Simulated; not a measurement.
## Ca started on a Hf site and Ca started on a Hf site, 7.11 Å apart on the ideal sites in cubic perovskite SrHfO3, 40 atoms, charge 0

All numbers come from an electronic-structure code (PAW, plane waves, no spin–orbit coupling) at the single k point (¼, ¼, ¼) without its symmetry partners. The atoms were relaxed with PBEsol in a fixed cell; other functionals are single points on those atoms unless said otherwise. The valence top and gap of the host come from its small cell on a dense mesh, with the band extrema sought between the mesh points, lined up by the mean potential, PBEsol gap 3.72 eV, r²SCAN gap 4.39 eV.

Cell: a = 8.211 Å, b = 8.211 Å, c = 8.211 Å, α = 90.00°, β = 90.00°, γ = 90.00°.

Nearest atoms after relaxation, from the placed atom (for vacancies from the middle of the vacant sites): O at 2.23 Å, O at 2.23 Å, O at 2.23 Å, O at 2.23 Å, O at 2.23 Å, O at 2.23 Å, Sr at 3.33 Å, Sr at 3.33 Å.

Chemical potentials μ are those of reference phases of the elements at zero temperature by the same functional (the usual solids, diamond for C, grey Sn, and the molecules H2, N2, O2, F2, Cl2, Br2 and S8).

| functional | E(defect) − E(host) − Σ nμ + q·E_VBM (eV) | monopole (eV) | alignment (eV) | formation energy at E_F = VBM (eV) | moment (μB) | wall time, shared host |
| --- | --- | --- | --- | --- | --- | --- |
| PBEsol | 13.30 | 0.00 | 0.00 | 13.30 | 4.0 | 17 s on NVIDIA GB200 (relaxation) |

(1) Estimate the formation energy and moment that r²SCAN gives on these atoms.

PBEsol tends to spread a hole over several anions where a hybrid would trap it on one, and single points on PBEsol atoms lack that distortion.

All elements are taken at their own reference at once; growth conditions shift these energies, within the limits that competing phases set.

The ideal cubic host may itself distort, and that gain is in these energies.

One k point and a cell of this size can leave errors of several tenths of an eV in such numbers.

## Answers

(1) 15.15 eV at E_F = VBM, moment 4.0 μB.
